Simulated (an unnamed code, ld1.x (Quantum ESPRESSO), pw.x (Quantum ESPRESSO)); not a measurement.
## What a changed setting does to a pw.x run (bcc Al)

Potential: PAW, ld1.x (Quantum ESPRESSO) 7.5, PBE; core [Ne], reference 3s2 3p1; waves: 3s (bound): rcut 2.00, rcutus 2.15 bohr; 3s channel at 0.15 Ry: rcut 2.00, rcutus 2.15 bohr; 3p (bound): rcut 1.65, rcutus 2.05 bohr; 3p channel at 2.6 Ry: rcut 1.65, rcutus 2.05 bohr; 3d channel at 0.5 Ry: rcut 1.70, rcutus 1.85 bohr; local part: all-electron potential smoothed inside 2.56 bohr (lloc = -1); core correction: Bessel-smoothed model core, default radius (core density twice the valence density); augmentation: PSQ, inside the norm-conserving radii.

The reference run (k-mesh 14³, cutoffs 40/320 Ry, Fermi–Dirac 0.01 Ry, mixing_beta 0.4, conv_thr 1e-9, no spin) gives 0.20 GPa at 16.945 Å³/atom, where all-electron LAPW gives 0.07 GPa. This run, with its own iteration cap, changes ecutrho/ecutwfc to 1, a wrong or extreme entry chosen on purpose.

```
&control
  calculation='scf', prefix='x', pseudo_dir='./', outdir='./tmp', tstress=.true., disk_io='none'
/
&system
  ibrav=0, nat=1, ntyp=1, ecutwfc=40, ecutrho=40, nbnd=8,
  occupations='smearing', smearing='fd', degauss=0.01
/
&electrons
  conv_thr=1e-09, mixing_beta=0.4, electron_maxstep=70
/
ATOMIC_SPECIES
Al 1.0 Al.UPF
CELL_PARAMETERS angstrom
  -1.61805716 1.61805716 1.61805716
  1.61805716 -1.61805716 1.61805716
  1.61805716 1.61805716 -1.61805716
ATOMIC_POSITIONS crystal
Al 0.0000 0.0000 0.0000
K_POINTS automatic
14 14 14 0 0 0
```

```bash
pw.x < Al.scf.in > Al.scf.out
```

Q: How does the run end?

A: It stops with "set_cutoff: ecutrho <= ecutwfc?!?".

```
Error in routine set_cutoff (1):
     ecutrho <= ecutwfc?!?
```

The run took about 0.6 s on one core of a shared host (Intel(R) Xeon(R) Platinum 8375C CPU @ 2.90GHz, 128 threads, 992 GiB, load 81).
